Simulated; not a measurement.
LiO: pressure against volume per atom

All results are calculated (development build). Equation of state of a cubic crystal from periodic Kohn-Sham density functional theory without spin; pressure corrected for the finite basis.

Cell of the first row (space group Fm-3m, No. 225):
```
LiO
1.0
      0.0000     1.9782     1.9782
      1.9782     0.0000     1.9782
      1.9782     1.9782     0.0000
Li O
1 1
Direct
  0.00000 0.00000 0.00000
  0.50000 0.50000 0.50000
```

Settings of every row: formula LiO; structure type rock salt; functional r2SCAN; spin treatment none; k mesh 14x14x14; occupation method fermi-dirac; occupation width 0.1 eV; wave cutoff 500 eV; datasets soft-1 PAW; density cutoff ratio 4.

Limits: a cubic model structure, not a phase known at ambient conditions; modest k-mesh, values are not fully converged in k; no spin polarisation, a magnetic state may lie lower.

| row | volume per atom (Å³) | pressure (GPa) | energy above lowest point (meV/atom) |
| --- | --- | --- | --- |
| 1 | 7.741 | 3.717 | 3.51 |
| 2 | 7.993 | ? | ? |
| 3 | 8.246 | -1.635 | 0.69 |
| 4 | 8.498 | -3.72 | 4.96 |
| 5 | 8.751 | -5.49 | 12.25 |

Question: what pressure should row 2 give?

Worked fit of pressure. Take u = (V_r/V)^(2/3) − 1 with V_r = 8.372 Å³ an atom, which is twice the finite (Eulerian) strain; such expansions in the strain, on which the Birch-Murnaghan equation of state is built, carry the rest volume and the bulk modulus. The shown rows have u = 0.05363, 0.01016, -0.00991, -0.02909. Least squares give pressure = −2.7209 + 103.918 × u + 300.64 × u² GPa; a straight line predicts inner rows, each left out in turn, worse (root mean square 0.31 against 0.0025 GPa). The rows lie off it by 0.000, -0.001, 0.001, -0.001. The pressure vanishes at u = 0.0245, or V = 8.074 Å³ an atom, and there the bulk modulus at fixed shape and fractions is B = −V dP/dV = (2/3)(1 + u) dP/du = 81 GPa. The withheld row has u = 0.03137, so the fit gives −2.7209 + 103.918 × (0.03137) + 300.64 × (0.03137)² = 0.835 GPa.

The calculation gave 0.822 GPa. The fit lies 0.013 GPa (1.6 % of the value, 0.14 % of the column's range) above it; its largest miss of a shown row is 0.001 GPa.

The other values of row 2: energy above lowest point 0 meV/atom.
